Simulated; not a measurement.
Computed with an electronic-structure code, DFT PBE, scalar-relativistic, plane waves, PAW. Several structures of AlAs5 were relaxed, and the powder pattern of one of them was computed from 10° to 70° in 2θ (λ = 1.5406 Å; lines under 1 % are left out).

Cu Kα1 powder pattern (kinematic, no thermal factors).
```json
{"2θ (°)": "19.18", "relative intensity": "9"}
{"2θ (°)": "21.84", "relative intensity": "15"}
{"2θ (°)": "22.85", "relative intensity": "25"}
{"2θ (°)": "31.08", "relative intensity": "23"}
{"2θ (°)": "31.82", "relative intensity": "11"}
{"2θ (°)": "36.78", "relative intensity": "3"}
{"2θ (°)": "38.05", "relative intensity": "2"}
{"2θ (°)": "38.92", "relative intensity": "100"}
{"2θ (°)": "44.52", "relative intensity": "34"}
{"2θ (°)": "46.69", "relative intensity": "15"}
{"2θ (°)": "49.91", "relative intensity": "1"}
{"2θ (°)": "50.12", "relative intensity": "3"}
{"2θ (°)": "50.62", "relative intensity": "11"}
{"2θ (°)": "52.10", "relative intensity": "3"}
{"2θ (°)": "55.76", "relative intensity": "4"}
{"2θ (°)": "57.15", "relative intensity": "8"}
{"2θ (°)": "64.79", "relative intensity": "11"}
{"2θ (°)": "66.49", "relative intensity": "20"}
{"2θ (°)": "69.67", "relative intensity": "4"}
```

Question: Which structure gives it?
A. Space group P-3m1 (No. 164), trigonal, a = 3.873 Å, c = 22.139 Å. Around Al lie 3 As at 2.42 Å, 1 As at 2.69 Å and 3 Al at 2.85 Å; around As on its first site lie 3 As at 2.57 Å; As on its second site has 3 As at 2.57 Å; 3 more sites not described.
B. Space group I4/mmm (No. 139), tetragonal, a = 5.751 Å, c = 7.776 Å. Around Al lie 8 As at 2.81 Å; around As on a site of symmetry 2/m lie 2 Al at 2.81 Å and 6 As at 2.81–2.88 Å; around As on a site of symmetry 4/mmm lie 8 As at 2.81 Å.
C. Space group P-6m2 (No. 187), hexagonal, a = 4.370 Å, c = 8.855 Å. Al has 5 As at 2.52–2.63 Å; As on a site of symmetry 3m has 4 As at 2.46–2.58 Å; around As on a second site of symmetry 3m lie 3 As at 2.58 Å and 1 Al at 2.63 Å; 1 more site not described.

Answer: B. Its strongest line, at 2θ = 38.92°, has d = λ/(2 sin θ) = 2.312 Å and is the (2 0 2) reflection of the conventional I4/mmm cell with a = 5.751 Å, c = 7.776 Å. The others have their strongest lines at 31.2° (A); 25.6° (C).

The cells needn't be stable.
